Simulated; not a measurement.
**Calculated Fe-57 Mössbauer parameters for FeBiO₃ under strain**

Cell: an entry of the Crystallography Open Database (COD), relaxed with PBE at fixed cell and then changed (z compressed by 1 %, ions relaxed).

```yaml
crystal:
  lattice:
    - [2.78986, 1.61073, 4.57779]
    - [-2.78986, 1.61073, 4.57779]
    - [0.00000, -3.22146, 4.57779]
  atoms:
    - { symbol: Fe, position: [0.78419, 0.78419, 0.78419] }
    - { symbol: Fe, position: [0.28419, 0.28419, 0.28419] }
    - { symbol: Bi, position: [0.00503, 0.00503, 0.00503] }
    - { symbol: Bi, position: [0.50503, 0.50503, 0.50503] }
    - { symbol: O, position: [0.05810, 0.47130, 0.60547] }
    - { symbol: O, position: [0.47130, 0.60547, 0.05810] }
    - { symbol: O, position: [0.60547, 0.05810, 0.47130] }
    - { symbol: O, position: [0.10547, 0.97130, 0.55810] }
    - { symbol: O, position: [0.55810, 0.10547, 0.97130] }
    - { symbol: O, position: [0.97130, 0.55810, 0.10547] }
```

Atom numbers follow the list; atoms alike are taken as one site, whose name carries the number of the first.

The numbers come from a DFT calculation (PBE, plane waves and PAW, scalar-relativistic, collinear spin, 420 eV cutoff, Γ-centred 8×8×8 k-points, Fermi–Dirac smearing 0.05 eV). Start moments as typed (μB): 5 on each Fe, none on the rest. The program fits them to the shells of the files, so those used differ somewhat.

Isomer shifts (against α-Fe) follow from the electron density at the nucleus, δ = α(ρ − ρ₀), with α = -0.366 mm s⁻¹ a₀³ and ρ₀ = 14904.00 a₀⁻³ from a line fitted to 10 measured compounds at this level of theory (rms miss 0.11 mm/s). ΔE_Q = ½eQV_zz(1 + η²/3)^½ with Q = 0.160 b for the 14.4 keV state. B_c is the Fermi-contact field along the atom's own moment; orbital and dipolar fields are not included.

**Question.** Where do the absorption lines lie when the magnetic splitting is averaged out (above the ordering temperature, with the gradients of this state)?

**Answer.** Fe (2 atoms a cell): δ = 0.58, |ΔE_Q| = 0.09 mm/s, a doublet too narrow to resolve, seen as one line at 0.58 mm/s.

**Question.** And the six lines of Fe from the contact field alone, leaving the quadrupole term aside?

**Answer.** With |B_c| = 16.9 T and nuclear moments 0.090604 and -0.15532 μN the lines lie at -2.15, -1.00, 0.15, 1.01, 2.15, 3.30 mm/s, in the ratio 3:2:1:1:2:3 for a powder.

Runs of this kind can end above the lowest electronic state. With no gap above 0.1 eV, as in a metal, the gradients converge slowly in k; expect changes of a tenth or more on a denser mesh. Semilocal functionals can leave a metal where correlation in the d or f shell opens a gap in the real compound, and that would change the values at and beside Fe. With these PAW files V_zz is typically within 2 to 3 % of all-electron values, but misses above 10 % occur on Fe. Measured BiFeO3 orders antiferromagnetically, but in this run all moments are parallel, as the start or the cell imposes: fields and spin densities carried over to other atoms belong to this order alone, and gaps, moments and gradients can differ too. Semilocal functionals underestimate the core's spin polarisation, so contact fields of ionic iron come out too small in magnitude. On Fe B_c is a small difference of large parts, and can be wrong severalfold and even in sign.

Time and hardware: the run behind this (10 atoms in its input) needed 2.8 min (wall time) on 4 threads of Intel Xeon Platinum 8488C (Sapphire Rapids), with a peak memory of 1.3 GiB. The command was `dft run input.yaml --threads 4 --pin off --max-ram 8192MiB --backend cpu --events-out ev --progress --plain --runs-dir out`. The host was shared with other jobs. The program was a development build.
